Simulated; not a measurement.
Theory: DFT PBE, scalar-relativistic, plane waves, PAW. All cells share a 420 eV cutoff and Γ-centred k meshes spaced at most about 0.3 Å⁻¹ (about 0.25 or finer for metals, 2π included). Collinear spin in cells that started with moments and kept them past the coarse steps, no spin elsewhere.

Temperature and zero-point effects are left out.

Compare these two cells of MoF, each relaxed at this level.

1. (site moments Mo 1.6; F 0.1 μB) Space group Fm-3m (No. 225), cubic, a = 4.813 Å. Mo has 6 F at 2.41 Å; F is surrounded by 6 Mo at 2.41 Å.

2. (site moments Mo 0.6 μB) Space group F-43m (No. 216), cubic, a = 4.886 Å. Around Mo lie 4 F at 2.12 Å; F is surrounded by 4 Mo at 2.12 Å.

Question: Which form is favoured at zero pressure, and by what margin per atom?

Answer: Cell 2 is lower, by 286 meV/atom. Cell 1 has the rock salt type, space group Fm-3m (No. 225), 13.9 Å³/atom and no gap on its mesh; cell 2 has the zinc blende type, space group F-43m (No. 216), 14.6 Å³/atom and no gap. Counting F atoms around Mo (those within 1.25 times the shortest such distance or 1.15 times the sum of covalent radii, 1.27 where that leaves under three), cell 1 has Mo 6 and cell 2 has Mo 4. The lower one is the more open, so pressure narrows the difference. Even the lower one lies +0.30 eV/atom against the reference forms of the elements (uncorrected), so neither is stable at this level. Both come from invented guesses. A third cell relaxed alike, in R-3m, lies 0.63 eV/atom below the lower of the two.

The magnetic state reached may not be the lowest. Cells relaxed within their symmetry can be saddle points. Some types were kept out of the candidates beforehand, so the set may lack a known form.

Time and hardware: 3 of the runs behind this (PBE cell relaxation; inputs of 2 atoms) needed 73 s to 16 min of wall time each, on one thread of Intel Xeon at 2.5 GHz (Skylake/Cascade Lake). Launch command: `dft run input.yaml --threads 1 --pin off --max-ram 2560MiB --backend cpu --events-out ev --progress --plain --runs-dir out`. The hosts were shared with other jobs. The program was a development build.
